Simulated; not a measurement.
The calculation used DFT PBE, scalar-relativistic, plane waves, PAW. All cells share a 420 eV cutoff and Γ-centred k meshes spaced at most about 0.3 Å⁻¹ (about 0.25 or finer for metals, 2π included). Collinear spin in cells that started with moments and kept them past the coarse steps, no spin elsewhere.

All energies are static (0 K, no zero-point motion). All come from trial cells, and lower structures may exist.

**Question.** Which of these relaxed structures of Al₃CrN₄ is the lowest in energy?
A.

```cif
data_structure
_symmetry_space_group_name_H-M 'P-4m2'
_symmetry_Int_Tables_number 115
_cell_length_a 3.0998
_cell_length_b 3.0998
_cell_length_c 9.0199
_cell_angle_alpha 90.000
_cell_angle_beta 90.000
_cell_angle_gamma 90.000
_cell_volume 86.67
loop_
_atom_site_label
_atom_site_type_symbol
_atom_site_symmetry_multiplicity
_atom_site_Wyckoff_symbol
_atom_site_fract_x
_atom_site_fract_y
_atom_site_fract_z
_atom_site_occupancy
Al1 Al 1 a 0.00000 0.00000 0.00000 1
Al2 Al 2 f 0.50000 0.50000 0.75480 1
Cr1 Cr 1 d 0.00000 0.00000 0.50000 1
N1 N 2 g 0.50000 0.00000 0.87753 1
N2 N 2 g 0.00000 0.50000 0.63367 1
```

B.

```cif
data_structure
_symmetry_space_group_name_H-M 'P-43m'
_symmetry_Int_Tables_number 215
_cell_length_a 4.4362
_cell_length_b 4.4362
_cell_length_c 4.4362
_cell_angle_alpha 90.000
_cell_angle_beta 90.000
_cell_angle_gamma 90.000
_cell_volume 87.30
loop_
_atom_site_label
_atom_site_type_symbol
_atom_site_symmetry_multiplicity
_atom_site_Wyckoff_symbol
_atom_site_fract_x
_atom_site_fract_y
_atom_site_fract_z
_atom_site_occupancy
Al1 Al 3 d 0.50000 0.00000 0.00000 1
Cr1 Cr 1 b 0.50000 0.50000 0.50000 1
N1 N 4 e 0.75430 0.24570 0.75430 1
```

C.

```cif
data_structure
_symmetry_space_group_name_H-M 'P4/mmm'
_symmetry_Int_Tables_number 123
_cell_length_a 2.9020
_cell_length_b 2.9020
_cell_length_c 8.1962
_cell_angle_alpha 90.000
_cell_angle_beta 90.000
_cell_angle_gamma 90.000
_cell_volume 69.02
loop_
_atom_site_label
_atom_site_type_symbol
_atom_site_symmetry_multiplicity
_atom_site_Wyckoff_symbol
_atom_site_fract_x
_atom_site_fract_y
_atom_site_fract_z
_atom_site_occupancy
Al1 Al 2 g 0.00000 0.00000 0.75102 1
Al2 Al 1 c 0.50000 0.50000 0.00000 1
Cr1 Cr 1 d 0.50000 0.50000 0.50000 1
N1 N 1 a 0.00000 0.00000 0.00000 1
N2 N 2 h 0.50000 0.50000 0.24626 1
N3 N 1 b 0.00000 0.00000 0.50000 1
```

**Answer.** A. It has Al and Cr ordered on zinc blende sites, space group P-4m2 (No. 115); the next, C, with Al and Cr ordered on rock salt sites, space group P4/mmm (No. 123), lies 50 meV/atom higher. Largest moments: A 2.2 μB, C 2.3 μB, B 2.2 μB. Counting N atoms around Al and Cr (those within 1.25 times the shortest such distance or 1.15 times the sum of covalent radii, 1.27 where that leaves under three), the lowest has Al 4, Cr 4 and the next has Al 6, Cr 6.

Another magnetic order may lie lower. Cells relaxed within their symmetry can be saddle points. Some types were kept out of the candidates beforehand, so the set may lack a known form.

Timing: 3 of the runs behind this (PBE cell relaxation; inputs of 8 atoms) took 2.8 to 7.6 min of wall time each, on one thread of Intel Xeon at 2.5 GHz (Skylake/Cascade Lake). Launch command: `dft run input.yaml --threads 1 --pin off --max-ram 2560MiB --backend cpu --events-out ev --progress --plain --runs-dir out`. The hosts were shared, so the times are rough. The program was a development build.
